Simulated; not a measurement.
Impurities on the Al site of wurtzite AlN

Calculated with an electronic-structure code (density functional theory, PAW, plane waves); no spin–orbit coupling unless a column names it. One impurity in a supercell of 96 atoms, the single k point (¼, ¼, ¼) without its symmetry partners; each charge state relaxed with PBEsol, HSE06 on those atoms; monopole and alignment terms included (assumed dielectric constant 8.5). Levels count from the host's valence top; its HSE06 gap is 5.54 eV. The valence top and gap of the host come from its small cell on a dense mesh, with the band extrema sought between the mesh points, lined up by the mean potential. Formation energies are for the neutral cell against the elements.

| impurity | charges by HSE06 | PBEsol levels (eV) | HSE06 levels (eV) | HSE06 formation energy, q = 0 (eV) |
| --- | --- | --- | --- | --- |
| Ag | +1, 0, −1, −2 | (+1/0) 0.38; (0/−1) 1.16; (−1/−2) 1.93 | (+1/0) 1.06; (0/−1) 1.78; (−1/−2) 2.55 | 8.61 |
| C | +1, 0, −1 | (+1/0) 3.01; (0/−1) 3.08 | (+1/0) 3.70; (0/−1) 4.00 | 8.00 |
| Ge | +1, 0, −1 | (+1/−1) 3.76 | (+1/−1) 4.77 | 5.39 |
| Hf | +1, 0, −1 | (+1/0) 4.04*; (0/−1) 4.56* | (+1/0) 4.96; (0/−1) 5.60 | 2.75 |
| La | +1, 0, −1 | (+1/0) 0.23; (0/−1) 4.86* | ? | ? |
| Mn | +1, 0, −1 | (+4/+3) -1.33*§; (+3/+2) -1.00*§; (+2/+1) 0.75; (+1/0) 1.30; (0/−1) 2.11 | (+1/0) 1.30; (0/−1) 2.32 | 2.47 |
| Sc | 0, −1 | (+1/0) -0.35*; (0/−1) 4.77* | (0/−1) 5.74 | 0.00 |
| Ta | +2, +1, 0, −1 | (+2/+1) 2.66; (+1/0) 3.26; (0/−1) 4.26* | (+2/+1) 3.36; (+1/0) 4.08; (0/−1) 5.28 | 4.50 |

The PBEsol gap is 4.09 eV. § an open d shell whose lowest run started at low spin or without spin. * one of the states holds its charge in a band of the host.

Estimate what HSE06 gives for La.

The runs gave: levels (+1/0) 0.65; (0/−1) 6.07 eV; formation energy 3.18 eV.

Marked levels aside, and among the charges listed, which impurities put an HSE06 level deep in the gap, over 0.25 eV from both edges?

Ag (+1/0) at 1.06 eV, Ag (0/−1) at 1.78 eV, Ag (−1/−2) at 2.55 eV, C (+1/0) at 3.70 eV, C (0/−1) at 4.00 eV, Ge (+1/−1) at 4.77 eV, Hf (+1/0) at 4.96 eV, La (+1/0) at 0.65 eV, Mn (+1/0) at 1.30 eV, Mn (0/−1) at 2.32 eV, Ta (+2/+1) at 3.36 eV, Ta (+1/0) at 4.08 eV, Ta (0/−1) at 5.28 eV. A missing neighbouring charge can remove a level.

Which neutral impurity costs least, and which most, against the elements?

Sc least (0.00 eV), Ag most (8.61 eV). Growth conditions shift each value by chemical potentials that competing compounds bound.

Levels near an edge or beyond it may be shallow or unbound states, which a cell of this size at one k point can't place; PBEsol levels can also lie there because its gap is too small. HSE06 on PBEsol atoms lacks the distortion that can trap a hole or an electron here. States run without spin whose shell looked open are left out.

The levels follow the valence each impurity brings to a trivalent site. Sc and La match Al and leave the neutral cell without an empty d level in the gap; La's low (+1/0) level probably reflects N 2p states disturbed by the oversized ion. That misfit also helps explain why La costs 3.18 eV and Sc 0.00 eV, despite their shared group and oxidation state. Hf and Ta carry surplus electrons in d-derived states, so they act as deep donors rather than shallow ones. Ag has too few valence electrons for the site and can accept two, while Mn passes through its tetravalent, trivalent and divalent states within the gap.

Ge goes directly from +1 to −1: its neutral state is never the lowest of those computed. This suggests DX-like electron pairing stabilised by relaxation, which would make Ge compensate itself. Carbon keeps a narrow neutral range, but its 8.00 eV cost makes the Al site unfavourable under the stated reference, and the result says nothing about carbon on nitrogen, where it is an acceptor.

Time and hardware: 78 of the runs behind this took 0.7 s to 27 min of wall time each (median 21 s), on 2 to 8 threads of Arm Neoverse V2 (where recorded), plus one NVIDIA GB200 or GB300 GPU for 51 of the runs. Of these: PBEsol single point (9 runs), 0.7 to 31 s each on 2 to 8 threads, plus one NVIDIA GB300 GPU for 4 of the runs; PBEsol relaxation (25 runs, 96 atoms), 3.7 s to 5 min each on 7 to 8 threads, plus one NVIDIA GB200 or GB300 GPU for 20 of the runs; HSE06 single point (35 runs), 8 s to 27 min each on 2 to 8 threads, plus one NVIDIA GB200 or GB300 GPU for 21 of the runs; HSE06 relaxation (5 runs, 96 atoms), 19 s to 4.2 min each on 7 to 8 threads, plus one NVIDIA GB200 or GB300 GPU for 4 of the runs. Launch command of the longest: `dft run in.yaml --threads 7 --pin off --max-ram 13300MiB --runs-dir r --events-out ev --progress --plain`. This isn't a like-for-like benchmark. Some machines were shared, and the program was a development build.
